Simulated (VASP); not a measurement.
# AsH₃: intrinsic reaction coordinate

AsH₃, molecule in box, 4 atoms in the cell. PBE, intrinsic reaction coordinate; PAW potentials As, H (PBE set).

Path: AsH3 inversion.

## Input

INCAR.step1:
```
PREC = Normal
ENCUT = 250
EDIFF = 1E-7
ISMEAR = 0
SIGMA = 0.01
ISYM = 0
LREAL = False
LASPH = True
NELM = 100
ALGO = Normal
LWAVE = False
LCHARG = False
IBRION = 2
NSW = 100
ISIF = 2
EDIFFG = -0.005
POTIM = 0.5
```

INCAR.step2:
```
PREC = Normal
ENCUT = 250
EDIFF = 1E-7
ISMEAR = 0
SIGMA = 0.01
ISYM = 0
LREAL = False
LASPH = True
NELM = 100
ALGO = Normal
LWAVE = False
LCHARG = False
IBRION = 5
NFREE = 2
POTIM = 0.015
NSW = 1
```

INCAR.step3:
```
PREC = Normal
ENCUT = 250
EDIFF = 1E-8
ISMEAR = 0
SIGMA = 0.01
ISYM = 0
LREAL = False
LASPH = True
NELM = 100
ALGO = Normal
LWAVE = False
LCHARG = False
IBRION = 44
NSW = 600
EDIFFG = -0.005
```

INCAR.step4:
```
PREC = Normal
ENCUT = 250
EDIFF = 1E-7
ISMEAR = 0
SIGMA = 0.01
ISYM = 0
LREAL = False
LASPH = True
NELM = 100
ALGO = Normal
LWAVE = False
LCHARG = False
IBRION = 40
IRC_DIRECTION = -1
IRC_STOP = 8
IRC_VNORM0 = 0.002
NSW = 900
ISIF = 2
```

INCAR.step5, as INCAR.step4 but for:
```
- IRC_DIRECTION = -1
+ IRC_DIRECTION = 1
```

KPOINTS:
```
k-points
0
Gamma
  1 1 1
```

POSCAR.step1:
```
AsH3
1.0
    9.0000000000      0.0000000000      0.0000000000
    0.0000000000      9.5000000000      0.0000000000
    0.0000000000      0.0000000000      9.0000000000
As H
1 3
Direct
    0.4581375000      0.5000000000      0.5716593143
    0.5987469208      0.5000000000      0.4761135619
    0.3878327896      0.6153623130      0.4761135619
    0.3878327896      0.3846376870      0.4761135619
```

POSCAR.step2:
```
AsH3
1.0
    9.0000000000      0.0000000000      0.0000000000
    0.0000000000      9.5000000000      0.0000000000
    0.0000000000      0.0000000000      9.0000000000
As H
1 3
Direct
    0.4581375000      0.5000000000      0.5000000000
    0.6255875000      0.5000000000      0.5000000000
    0.3744125000      0.6373835352      0.5000000000
    0.3744125000      0.3626164648      0.5000000000
```

POSCAR.step3:
```
AsH3
1.0
    9.0000000000      0.0000000000      0.0000000000
    0.0000000000      9.5000000000      0.0000000000
    0.0000000000      0.0000000000      9.0000000000
As H
1 3
Direct
    0.4581375000      0.5000000000      0.5000000000
    0.6255875000      0.5000000000      0.5000000000
    0.3744125000      0.6373835352      0.5000000000
    0.3744125000      0.3626164648      0.5000000000

    0.0000000000      0.0000000000      0.0232585833
    0.0000000000      0.0000010196     -0.5768391964
    0.0000020393      0.0000000000     -0.5773734881
   -0.0000061178      0.0000020393     -0.5773694095
```

POSCAR.step4:
```
AsH3                                    
   1.00000000000000     
     9.0000000000000000    0.0000000000000000    0.0000000000000000
     0.0000000000000000    9.5000000000000000    0.0000000000000000
     0.0000000000000000    0.0000000000000000    9.0000000000000000
  As              H             
     1     3
Direct
     0.4581430169030920    0.4999999999382019    0.4999841833328063
     0.6228422476932612    0.5000000000146101    0.5000052582434521
     0.3757823677055530    0.6351373186747390    0.5000052512965149
     0.3757823676979866    0.3648626813725236    0.5000052630764916
 
 -0.41817187E-04 -0.25183008E-05  0.86664200E+00
 -0.11904138E-02 -0.11072603E-05 -0.28787801E+00
  0.61424348E-03 -0.92585309E-03 -0.28814397E+00
  0.61799342E-03  0.92947422E-03 -0.28814414E+00
```

Commands (each step's output is kept before the next begins):
```
cat potpaw_PBE.64/As/POTCAR potpaw_PBE.64/H/POTCAR > POTCAR
cp INCAR.step1 INCAR
cp POSCAR.step1 POSCAR
mpirun -np 2 vasp_gam > vasp.out
cp INCAR.step2 INCAR
cp POSCAR.step2 POSCAR
mpirun -np 2 vasp_gam > vasp.out
# the block under the positions in POSCAR is the starting axis: the most unstable mode of the Hessian, divided by the root of the mass
cp INCAR.step3 INCAR
cp POSCAR.step3 POSCAR
mpirun -np 2 vasp_gam > vasp.out
# POSCAR is the CONTCAR of the converged dimer run, with its unstable direction
cp INCAR.step4 INCAR
cp POSCAR.step4 POSCAR
mpirun -np 2 vasp_gam > vasp.out
# POSCAR is the CONTCAR of the converged dimer run, with its unstable direction
cp INCAR.step5 INCAR
mpirun -np 2 vasp_gam > vasp.out
```

## Result

- Barrier from the relaxed minimum (eV): 1.803

Energy along the reaction coordinate:

| Coordinate (Å) | Energy from the saddle (eV) |
|---|---|
| -1.517 | -1.803 |
| -1.311 | -1.740 |
| -1.112 | -1.565 |
| -0.978 | -1.389 |
| -0.850 | -1.187 |
| -0.684 | -0.890 |
| -0.561 | -0.659 |
| -0.436 | -0.434 |
| -0.257 | -0.172 |
| -0.084 | -0.024 |
| 0.104 | -0.035 |
| 0.290 | -0.212 |
| 0.465 | -0.484 |
| 0.589 | -0.711 |
| 0.713 | -0.942 |
| 0.879 | -1.235 |
| 1.008 | -1.432 |
| 1.144 | -1.600 |
| 1.350 | -1.762 |
| 1.515 | -1.803 |

VASP 6.6.1 took 1422 s on 2 cores (Intel Xeon 6975P-C (Granite Rapids)), a shared host.
